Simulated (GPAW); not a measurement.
# TaTe (Pm-3m) in GPAW: convergence with bands over the usual count

Aim: find how far bands over the usual count must go before the results for TaTe settle, at PBE. This setting moves, with any that are tied to it; all else stays.

Everything below comes from runs of GPAW 26.7.0. Logs are shortened: lines on timing, memory, paths and dates and some standing lists are left out, and cuts for length are marked. The log counts tension as positive stress, the text compression.

### 1 The crystal as given

Symmetry: Pm-3m, No. 221, cubic system. The conventional cell has a = 3.617 Å, b = 3.617 Å, c = 3.617 Å, α = 90.00°, β = 90.00°, γ = 90.00°. Ta (site symmetry m-3m) has 8 Te at 3.13 Å as nearest neighbours. Te (site symmetry m-3m) has 8 Ta at 3.13 Å as nearest neighbours.

The cell was built by a generator and needn't be a form met in nature.

### 2 With bands over the usual count 0.72

Contents of run.py:

```python
from ase.dft.bandgap import bandgap
from ase.io import read, write
from ase.units import GPa
from gpaw import GPAW, PW

atoms = read('TaTe.xyz')

calc = GPAW(mode=PW(600),
            xc='PBE',
            kpts={'size': (7, 7, 7), 'gamma': True},
            occupations={'name': 'fermi-dirac', 'width': 0.05},
            nbands=14,
            convergence={'density': 1e-05, 'energy': 1e-05},
            maxiter=100,
            txt='gpaw.txt')
atoms.calc = calc
energy = atoms.get_potential_energy()
forces = atoms.get_forces()
stress = atoms.get_stress()
calc.write('gs.gpw')
write('result.traj', atoms)
print(f'Energy: {energy:.6f} eV')
print('Forces (eV/A):')
print(forces.round(4))
print('Stress (GPa):', (stress / GPa).round(3))
print('Fermi level:', round(calc.get_fermi_level(), 4), 'eV')
print(f'Gap: {bandgap(calc)[0]:.4f} eV, direct: {bandgap(calc, direct=True)[0]:.4f} eV')
```

Contents of TaTe.xyz:

```xyz
2
Lattice="3.6169455900 0.0000000000 0.0000000000 0.0000000000 3.6169455900 0.0000000000 0.0000000000 0.0000000000 3.6169455900" Properties=species:S:1:pos:R:3 pbc="T T T"
Ta     0.0000000000      0.0000000000      0.0000000000
Te     1.8084727950      1.8084727950      1.8084727950
```

Potentials or basis: GPAW PAW data sets (gpaw-data 1.2.1), pw.

Launch:

```
OMP_NUM_THREADS=1 python run.py
```

gpaw.txt:

```text
__  _  _
 | _ |_)|_||  |
 |__||  | ||/\| - 26.7.0

Input parameters:
  mode=PW(ecut=600.0),
  convergence={'density': 1e-05, 'energy': 1e-05},
  kpts=MonkhorstPack(size=(7, 7, 7), gamma=True),
  maxiter=100,
  nbands=14,
  occupations=Occupations(name='fermi-dirac', width=0.05),
  xc=XC(name='PBE')

Diagonalizing LCAO Hamiltonian
Converting LCAO to pw mode
   .--------.
  /|        |
 * |        |
 | |   Te   |
 | .--------.
 |/        /
 Ta-------*

Atoms  # Å, Bohr magnetons
|   | symbol |        x |        y |        z |    initial magnetic moments |
|---|--------|----------|----------|----------|-----------------------------|
| 0 |     Ta | 0.000000 | 0.000000 | 0.000000 | ( 0.0000,  0.0000,  0.0000) |
| 1 |     Te | 1.808473 | 1.808473 | 1.808473 | ( 0.0000,  0.0000,  0.0000) |

Unit cell  # Å
| periodic |        x |        y |        z |  lengths |    angles |
|----------|----------|----------|----------|----------|-----------|
|      yes | 3.616946 | 0.000000 | 0.000000 | 3.616946 | 90.000000 |
|      yes | 0.000000 | 3.616946 | 0.000000 | 3.616946 | 90.000000 |
|      yes | 0.000000 | 0.000000 | 3.616946 | 3.616946 | 90.000000 |

Number of symmetries: 48
Symmetry operations  # r_c * U_cc + t_c -> r_c
|    | kind |            matrix            |
|----|------|------------------------------|
|  0 |  E   |  1, 0, 0,  0, 1, 0,  0, 0, 1 |
|  1 |  σ   |  1, 0, 0,  0, 1, 0,  0, 0,-1 |
|  2 |  σ   |  1, 0, 0,  0, 0, 1,  0, 1, 0 |
|  3 |  C4  |  1, 0, 0,  0, 0, 1,  0,-1, 0 |
|  4 |  C4  |  1, 0, 0,  0, 0,-1,  0, 1, 0 |
|  5 |  σ   |  1, 0, 0,  0, 0,-1,  0,-1, 0 |
|  6 |  σ   |  1, 0, 0,  0,-1, 0,  0, 0, 1 |
|  7 |  C2  |  1, 0, 0,  0,-1, 0,  0, 0,-1 |
|  8 |  σ   |  0, 1, 0,  1, 0, 0,  0, 0, 1 |
|  9 |  C2  |  0, 1, 0,  1, 0, 0,  0, 0,-1 |
| 10 |  C3  |  0, 1, 0,  0, 0, 1,  1, 0, 0 |
| 11 |  S6  |  0, 1, 0,  0, 0, 1, -1, 0, 0 |
| 12 |  S6  |  0, 1, 0,  0, 0,-1,  1, 0, 0 |
| 13 |  C3  |  0, 1, 0,  0, 0,-1, -1, 0, 0 |
| 14 |  C4  |  0, 1, 0, -1, 0, 0,  0, 0, 1 |
[... 135 lines left out ...]
  niter=2

density mixing:
  MSR1-Mixer
  Pratt-step length: 0.05
  Maximum mixing coefficient: 0.75
  Old densities: 10
  SVD Regularization: 0.005
  Good broyden scale: 1.0
  Trust region scale: 1.0
  Backstep threshold: 4.0
  History deletion threshold: 6.0
  Fourier metric: weight=20.0, sigma=0.015

occupation numbers:
  Fermi-Dirac:
    width: 0.0500  # eV

poisson solver:
  ecut: 4800.0  # eV

xc functional:
  name: PBE with 2 nearest neighbor stencil

convergence criteria:
- Maximum integral of absolute [dens]ity change: 1e-05 electrons / valence electron
- Maximum [total energy] change in last 3 cyles: 1e-05 eV / valence electron
- Maximum integral of absolute [eigenst]ate change: 4e-08 eV^2 / valence electron
maximum number of iterations: 100

SCF iterations
|iter     | |      energy | eigst |  dens |
|---------|-|-------------|-------|-------|
|iter:   1| |  -12.333913 | -0.02 |       |
|iter:   2| |  -12.332930 | -1.81 | -1.29 |
|iter:   3| |  -12.311246 | -1.13 | -1.31 |
|iter:   4| |  -12.263405 | -1.59 | -1.70 |
|iter:   5| |  -12.261022 | -2.75 | -2.00 |
|iter:   6| |  -12.261619 | -4.15 | -2.39 |
|iter:   7| |  -12.261606 | -5.22 | -3.44 |
|iter:   8| |  -12.261607c| -6.98 | -4.09 |
|iter:   9| |  -12.261607c| -8.05c| -5.19c|

Converged in 9 steps
Energy contributions relative to reference atoms: (reference = -608963.124835)

Energy contributions:
  Kinetic:         -15.105914
  Coulomb:          12.978776
  Zero:             -0.167174
  External:          0.000000
  Xc:               -9.955553
  Entropy:          -0.023485
  Spinorbit:         0.000000
  ----------------------------
  Free energy:     -12.273349
  Extrapolated:    -12.261607

dipole moment: (-12.952744, -12.952744, -12.952744)  # |e|*Ang

Fermi level: 10.046
Eigenvalues  # (at kpt = [0.000, 0.000, 0.000])
| band index |      eig [eV] | occ [0-2] |
|------------|---------------|-----------|
|          0 |       -58.792 |     2.000 |
|        ... |               |           |
|          2 |       -25.380 |     2.000 |
|          3 |       -25.380 |     2.000 |
|          4 |        -3.719 |     2.000 |
|          5 |         7.795 |     2.000 |
|          6 |         7.795 |     2.000 |
|          7 |         8.441 |     2.000 |
|          8 |         8.441 |     2.000 |
|          9 |         8.441 |     2.000 |
|         10 |        10.518 |     0.000 |
|         11 |        11.070 |     0.000 |
|         12 |        11.070 |     0.000 |
|         13 |        11.070 |     0.000 |

No gap
No difference between direct/indirect transitions

Forces  # eV/Ang
|       x |       y |        z |
|---------|---------|----------|
| 0.00000 | 0.00000 |  0.00000 |  # Ta   0
| 0.00000 | 0.00000 | -0.00000 |  # Te   1

Stress tensor  # eV/Ang^3
|         x |         y |        z |
|-----------|-----------|----------|
|  0.105094 | -0.000000 | 0.000000 |
| -0.000000 |  0.105094 | 0.000000 |
|  0.000000 |  0.000000 | 0.105094 |

# Writing to gs.gpw (mode='')
```

stdout:

```text
Energy: -12.261607 eV
Forces (eV/A):
[[ 0.  0.  0.]
 [ 0.  0. -0.]]
Stress (GPa): [16.838 16.838 16.838  0.     0.    -0.   ]
Fermi level: 10.0459 eV
Gap: 0.0000 eV, direct: 0.0000 eV
```

Run time: 7.3 s. Hardware: 1 thread of Arm Neoverse V2, shared host; peak memory 0.15 GiB.

Results:

```yaml
Free_energy: -12.2733 eV
Pressure: -16.8 GPa
Band_gap_on_the_k_mesh: none (metal or under the smearing width)
```

### 3 With bands over the usual count 0.8

Edit run.py of step 2 so:

```diff
@@ -11,3 +11,3 @@
             occupations={'name': 'fermi-dirac', 'width': 0.05},
-            nbands=14,
+            nbands=16,
             convergence={'density': 1e-05, 'energy': 1e-05},
```

TaTe.xyz is that of step 2.

Potentials or basis: GPAW PAW data sets (gpaw-data 1.2.1), pw.

Launch:

```
OMP_NUM_THREADS=1 python run.py
```

Run time: 8.1 s. Hardware: 1 thread of Arm Neoverse V2, shared host; peak memory 0.15 GiB.

Results (log left out):

- Free energy: -12.2733 eV
- Pressure: -16.8 GPa
- Band gap on the k mesh: none (metal or under the smearing width)

### 4 With bands over the usual count 0.9

Edit run.py of step 3 so:

```diff
@@ -11,3 +11,3 @@
             occupations={'name': 'fermi-dirac', 'width': 0.05},
-            nbands=16,
+            nbands=18,
             convergence={'density': 1e-05, 'energy': 1e-05},
```

TaTe.xyz is that of step 3.

Launch:

```
OMP_NUM_THREADS=1 python run.py
```

Run time: 8.9 s. Hardware: 1 thread of Arm Neoverse V2, shared host; peak memory 0.15 GiB.

Results (log left out):

```
Free energy            : -12.2733 eV
Pressure               : -16.8 GPa
Band gap on the k mesh : none (metal or under the smearing width)
```

### 5 With bands over the usual count 1

Edit run.py of step 4 so:

```diff
@@ -11,3 +11,3 @@
             occupations={'name': 'fermi-dirac', 'width': 0.05},
-            nbands=18,
+            nbands=20,
             convergence={'density': 1e-05, 'energy': 1e-05},
```

TaTe.xyz is that of step 4.

Launch:

```
OMP_NUM_THREADS=1 python run.py
```

It took 9.7 s on 1 thread of Arm Neoverse V2, shared host; peak memory 0.15 GiB.

Results (log left out):

| Property | Result |
| --- | --- |
| Free energy | -12.2733 eV |
| Pressure | -16.8 GPa |
| Band gap on the k mesh | none (metal or under the smearing width) |

### 6 With bands over the usual count 1.3

Edit run.py of step 5 so:

```diff
@@ -11,3 +11,3 @@
             occupations={'name': 'fermi-dirac', 'width': 0.05},
-            nbands=20,
+            nbands=26,
             convergence={'density': 1e-05, 'energy': 1e-05},
```

TaTe.xyz is that of step 5.

Potentials or basis: GPAW PAW data sets (gpaw-data 1.2.1), pw.

Launch:

```
OMP_NUM_THREADS=1 python run.py
```

Wall time 12 s (1 thread of Arm Neoverse V2, shared host); peak memory 0.15 GiB.

Results (log left out):

```yaml
Free_energy: -12.2733 eV
Pressure: -16.8 GPa
Band_gap_on_the_k_mesh: none (metal or under the smearing width)
```

### 7 With bands over the usual count 1.7

Edit run.py of step 6 so:

```diff
@@ -11,3 +11,3 @@
             occupations={'name': 'fermi-dirac', 'width': 0.05},
-            nbands=26,
+            nbands=33,
             convergence={'density': 1e-05, 'energy': 1e-05},
```

TaTe.xyz is that of step 6.

Launch:

```
OMP_NUM_THREADS=1 python run.py
```

Wall time 16 s (1 thread of Arm Neoverse V2, shared host); peak memory 0.16 GiB.

Results (log left out):

```yaml
Free_energy: -12.2733 eV
Pressure: -16.8 GPa
Band_gap_on_the_k_mesh: none (metal or under the smearing width)
```

### 8 With bands over the usual count 2.5

Edit run.py of step 7 so:

```diff
@@ -11,3 +11,3 @@
             occupations={'name': 'fermi-dirac', 'width': 0.05},
-            nbands=33,
+            nbands=49,
             convergence={'density': 1e-05, 'energy': 1e-05},
```

TaTe.xyz is that of step 7.

Launch:

```
OMP_NUM_THREADS=1 python run.py
```

It took 35 s on 1 thread of Arm Neoverse V2, shared host; peak memory 0.17 GiB.

The run converged. Its results:

```yaml
Free_energy: -12.2733 eV
Pressure: -16.8 GPa
Band_gap_on_the_k_mesh: none (metal or under the smearing width)
```

### 9 Summary

```
bands over the usual count  energy less the tightest run, at zero smearing (meV/atom)  SCF cycles  CPU time (s)  peak memory (GiB)
                      0.72                                                       0.00           9           7.3               0.15
                       0.8                                                       0.00           9           8.1               0.15
                       0.9                                                       0.00           9           8.9               0.15
                         1                                                       0.00           9           9.7               0.15
                       1.3                                                       0.00           9            12               0.15
                       1.7                                                       0.00           9            16               0.16
                       2.5                                                       0.00          14            35               0.17
```

Against the tightest run, the energy stays within 1 meV/atom from 0.72 on. The tightest run that finished is the yardstick and may itself not be fully converged.

Caveats: so large a pressure means that the cell lies far from this level's equilibrium, or that cutoff or potentials fall short.
